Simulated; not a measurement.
input.yaml

```yaml
crystal:
  lattice:
    - [-1.9854663544, 1.9854148022, 1.4035859087]
    - [1.9854148022, -1.9854663544, 1.4035859087]
    - [3.3412508954, 3.3412508954, -1.4036803265]
  atoms:
    - { symbol: W, position: [0.9999924972, 7.5028e-06, 0.0] }
    - { symbol: W, position: [0.7500075028, 0.2499924972, 0.5] }
hamiltonian:
  xc: revpbe
  pseudopotentials:
    kind: paw
    paw:
      W: "pseudopotentials/W.paw"
basis:
  ecutwfc: 420
  fft_grid_basis: typed
kpoints:
  mp_grid: { grid: [15, 15, 8], shift: [0, 0, 0] }
magnetization:
  spin_polarized: false
scf:
  occupations: { method: fermi_dirac, width: 0.1 }
  lower_state_search: "off"
output:
  stress: true
```

and its output:

```
Engine: dft, aarch64-unknown-linux-gnu
Pseudopotentials: kind: paw
Pseudopotential: W, paw, valence charge 14, recommended cutoff 420 eV (normal) 
Functional definition: revPBE
  parameter kappa = 1.245
  parameter beta = 0.06672455060314922
  exchange = pbe_x(kappa = kappa, mu = beta*pi^2/3)
  correlation = pbe_c(beta = beta)
Crystal: 2 atoms, lattice volume = 37.244 Å³
Basis set: ecut = 420 eV, 735 PW (Γ)
Bands: 18, of which v1, the nominal top of the filled ones, is band 14 counted from 1 (13 counted from 0)
Symmetry: 4 space group operations
Space group: C2/c (ITA 15), of the structure as read, at distance tolerance 3.3e-5 Å
k-points: 488 of 1800
Non-local potential: W, projectors of the file, l = 0: 3, l = 1: 2, l = 2: 2, l = 3: 1
PAW form: soft (Blöchl's): semilocal exchange-correlation on the pseudo side does not see the compensation charge
PAW frozen core: W, regenerated for the run's functional, and the local potential with it (the file was generated under x = pbe(κ = 0.804, μ = 0.2195149727645171), c = pbe(β = 0.06672455060314922))
PAW one-centre angular grid: W, 590 points (default); XC on 64 Gauss nodes
Initial density: superposition of atomic densities (neutral atoms: chi_scale 0, normalization atom), corrected by the library's trained network
Initial wavefunctions: pseudopotential atomic-orbital guess
Functional: x = revpbe(κ = 1.245, μ = 0.2195149727645171), c = pbe(β = 0.06672455060314922)
SCF iter   1: F=—  HF=-20786.872855 eV  |F-HF|=—  |Δ(HF+E_count)|=         —  Δρ=5.37e-3  dr2=4.63e-3  ethr=1.77e-3  ⟨swp⟩=5.0  Hψ=35654  notcnv=0
SCF iter   2: F=—  HF=-20786.873736 eV  |F-HF|=—  |Δ(HF+E_count)|=   8.81e-4  Δρ=3.16e-3  dr2=1.63e-3  ethr=1.65e-5  ⟨swp⟩=2.1  Hψ=15293  notcnv=0
SCF iter   3: F=—  HF=-20786.873815 eV  |F-HF|=—  |Δ(HF+E_count)|=   7.92e-5  Δρ=2.63e-4  dr2=1.41e-5  ethr=5.80e-6  ⟨swp⟩=2.4  Hψ=11565  notcnv=0
SCF iter   4: F=—  HF=-20786.873819 eV  |F-HF|=—  |Δ(HF+E_count)|=   4.02e-6  Δρ=7.57e-5  dr2=1.02e-6  ethr=5.04e-8  ⟨swp⟩=2.4  Hψ=14886  notcnv=0
iter 5 did not close the SCF: its close was put off for the readings that it lacked (scf_convergence_deferred on its scf_iter line)
SCF iter   5: F=-20786.873819 eV  HF=-20786.873819 eV  |F-HF|=1.67e-10  |Δ(HF+E_count)|=   2.62e-7  Δρ=1.01e-5  dr2=2.38e-8  ethr=3.63e-9  ⟨swp⟩=2.6  Hψ=13934  notcnv=0
SCF iter   6: F=-20786.873819 eV  HF=-20786.873819 eV  |F-HF|=3.64e-11  |Δ(HF+E_count)|=   2.53e-9  Δρ=1.38e-6  dr2=4.71e-10  ethr=8.51e-11  ⟨swp⟩=2.0  Hψ=31315  notcnv=0
SCF 1 converged in 6 iterations: F = -20786.873819 eV  dr2 = 4.71e-10
SCF converged after 6 iterations
Free energy (F): -20786.873819 eV
Harris-Foulkes:  -20786.873819 eV  (|F-HF|=3.64e-11)
Internal energy: -20786.836921 eV  (E = F + TS)
E sigma→0 (E₀):  -20786.855370 eV
Entropy (-TS):   -0.036899 eV (-18.449 meV/atom)
Fermi energy:    18.574811 eV
--- Per-component energies (eV) ---
  E_band       = -265.301924
  E_kinetic    = 887.710846
  E_local      = -1431.583735  (includes V_loc(G=0)·N_el)
  E_nonlocal   = -0.537793
  E_hartree    = 498.997907
  E_xc         = -529.677006
  E_vxc        = -471.135510  (∫ρ·V_xc dr)
  E_paw        = -17141.778181  (= ΣΔE_a)
  E_vpaw       = -247.751385  (= ΣTr[D̂ρ^β])
  E_aug_tail   = -0.000120  (compensation charges beyond the density's cutoff)
  E_ewald      = -3069.943832
  E_core_change = -0.025006  (= ΣΔE_core)
  E_smearing   = -0.036899  (= −TS)
  E_closure    = 0.000000  (closes the sum)
  Σ components = -20786.873819   (vs F -20786.873819, Δ=0.00e0)
--- Stress (GPa, compression-positive) ---
      -24.854135      -1.556146       0.008386
       -1.556146     -24.854135       0.008386
        0.008386       0.008386     -25.110885
  P = ⅓ Tr σ = -24.9397 GPa (-249.397 kbar)
```

Timing: the revPBE equation of state behind this (2 atoms in its input) took 17 s of wall time on 2 threads (processor not recorded). The program was a development build.
